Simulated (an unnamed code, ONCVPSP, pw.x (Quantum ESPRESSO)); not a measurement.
## Equation-of-state test of one ONCV potential (beryllium (Be))

```json
{"Element": "Be (Z = 4)", "Generator": "ONCVPSP 4.0.1.1 (patched build)", "Type": "optimised norm-conserving Vanderbilt (ONCV)", "Functional": "PBE", "Relativity": "scalar-relativistic", "Frozen core": "[He]", "Valence charge": "2", "Reference configuration": "2s1 (charge +1)", "Partial waves": "2s: rc 1.65 bohr, ncon 4, nbas 9, qcut 3.3 1/bohr, 2 projectors, debl 3.3 Ha; p scattering state at 0.09 Ha: rc 1.45 bohr, ncon 5, nbas 9, qcut 5.8 1/bohr, 1 projector; d scattering state at 0.38 Ha: rc 1.45 bohr, ncon 4, nbas 7, qcut 7.3 1/bohr, 2 projectors, debl 2.3 Ha", "Local potential": "polynomial inside 1.40 bohr (lpopt 5, dvloc0 0 Ha)", "Core correction": "Teter function, fcfact 2.25, rcfact 1.05"}
```

In the p channel the program set the typed energies aside and used 0.050 Ha.

Atomic tests: cutoffs needed: 6.4 Ha and 48 Ha (the cutoffs (Ha) at which the residual kinetic energy of the hardest occupied pseudo-wave falls to 1 and 0.1 mHa per electron) The cutoffs count occupied waves only; projector 2 of the s channel, the hardest unoccupied one, needs 30 Ha at the loose tolerance.; ghost test: no bound ghost flagged; no localised positive-energy state flagged; configuration tests: 1 of 4 tests not solved or not reliable.

Crystal test: bcc Be in pw.x 7.5, no spin, 18³ k-points, Fermi–Dirac smearing 0.01 Ry, cutoffs 115/460 Ry. The reference is all-electron LAPW (unnamed code) with the same functional, mesh and smearing; V0 and B0 come from Birch–Murnaghan fits to the pressures at five volumes. Errors are pseudo minus all-electron; Δ is the rms difference of the E(V) curves that follow from these fits, minima aligned, over ±6 % about the mean V0. Mesh and smearing are coarse, so the numbers serve the comparison and aren't converged zero-temperature values; the lattice is a test structure that the element need not adopt.

```
V (Å³/atom)  P all-electron (GPa)  P pseudo (GPa)
      7.430                  6.89            3.42
      7.625                  3.27            0.07
      7.821                  0.04           -2.93
      8.017                 -2.85           -5.61
      8.212                 -5.43           -8.00
```

All-electron: a0 = 2.501 Å (V0 = 7.82 Å³/atom), B0 = 122.0 GPa.

Pseudopotential: mean pressure error (GPa): -3.00; a0 (Å): 2.480; a0 error (%): -0.83; B0 error (%): +1.1; Δ (meV/atom): 5.2. This is a poor potential for the solid. Atomic configuration tests: 1 of 4 tests not solved or not reliable.

**Question.** At the middle volume, how do free energy and pressure move when the wave cutoff is lowered (ecutrho kept at four times it)?

**Answer.**

```tsv
cutoff (Ry)	shift of F (meV/atom)	shift of P (GPa)
52	+7.5	+0.06
69	+3.8	-0.02
92	+1.6	+0.04
```

The run at the middle volume (195 k-points, 5 iterations) took about 30 s on one core of a shared host (Neoverse-N1, 64 threads, 124 GiB, load 60).
